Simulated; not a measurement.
These are results of an electronic-structure code, DFT PBE, scalar-relativistic, plane waves, PAW, not measurements. Each cell gets a short relaxation within its symmetry: 420 eV, a coarse mesh through Γ, smearing of 0.2 eV, at most 16 steps to 0.08 eV/Å and 0.8 GPa. No spin polarisation. Energies are free energies per atom, good to about 0.1 eV/atom between metallic cells, end volumes are rough, and groups of ends are read at 0.1 Å.

Two trial cells of AlBSb3P2, not yet relaxed:

Cell 1.

```yaml
crystal:
  lattice:
    - [5.27000, 0.00000, 0.00000]
    - [0.00000, 5.27000, 0.00000]
    - [0.00000, 0.00000, 5.27000]
  atoms:
    - { symbol: Al, position: [0.00000, 0.00000, 0.00000] }
    - { symbol: B, position: [0.50000, 0.50000, 0.00000] }
    - { symbol: Sb, position: [0.25000, 0.75000, 0.75000] }
    - { symbol: Sb, position: [0.50000, 0.00000, 0.50000] }
    - { symbol: Sb, position: [0.75000, 0.75000, 0.25000] }
    - { symbol: P, position: [0.75000, 0.25000, 0.75000] }
    - { symbol: P, position: [0.25000, 0.25000, 0.25000] }
```

Cell 2.

```yaml
crystal:
  lattice:
    - [5.54362, 0.00000, 0.00000]
    - [-2.77181, 4.80092, 0.00000]
    - [0.00000, 0.00000, 6.93465]
  atoms:
    - { symbol: Al, position: [0.33333, 0.66667, 0.50000] }
    - { symbol: B, position: [0.66667, 0.33333, 0.00000] }
    - { symbol: Sb, position: [0.00000, 0.00000, 0.50000] }
    - { symbol: Sb, position: [0.33333, 0.66667, 0.17319] }
    - { symbol: Sb, position: [0.33333, 0.66667, 0.82681] }
    - { symbol: P, position: [0.66667, 0.33333, 0.50000] }
    - { symbol: P, position: [0.00000, 0.00000, 0.00000] }
```

Question: Which is lower as given, and which after relaxing?

Answer: As given, cell 1 is lower by 0.41 eV/atom. Relaxed, cell 1 is lower by 0.78 eV/atom, so the order holds. Cell 1 goes from P2 at 20.9 Å³/atom to P2 at 24.1 Å³/atom and gains 1.11 eV/atom. Cell 2 goes from P-6m2 at 26.4 Å³/atom to P-6m2 at 22.6 Å³/atom and gains 0.74 eV/atom. The closest pair in cell 1 goes from Al–P, Al–Sb and B–P at 2.28 Å to B–P at 1.95 Å. The closest pair in cell 2 goes from Al–Sb at 2.27 Å to Al–P, Al–Sb and B–P at 2.71 Å. At the end: the shortest distance is 1.95 Å (B–P) in cell 1 and 2.71 Å (Al–P, Al–Sb and B–P) in cell 2. Cell 1 holds Sb–Sb units of three or more atoms (shortest 2.95 Å); cell 2 holds Sb–Sb pairs (shortest 2.82 Å).

These runs have no spin–orbit coupling, which can matter for Sb.

Of two of the runs behind this (PBE cell relaxation; inputs of 7 atoms), the shorter took 44 s of wall time and the longer 57 s, on one thread of Intel Xeon Platinum 8488C (Sapphire Rapids). Launch command: `dft run input.yaml --threads 1 --pin off --max-ram 2560MiB --backend cpu --events-out ev --progress --plain --runs-dir out`. The hosts were shared with other jobs. The program was a development build.
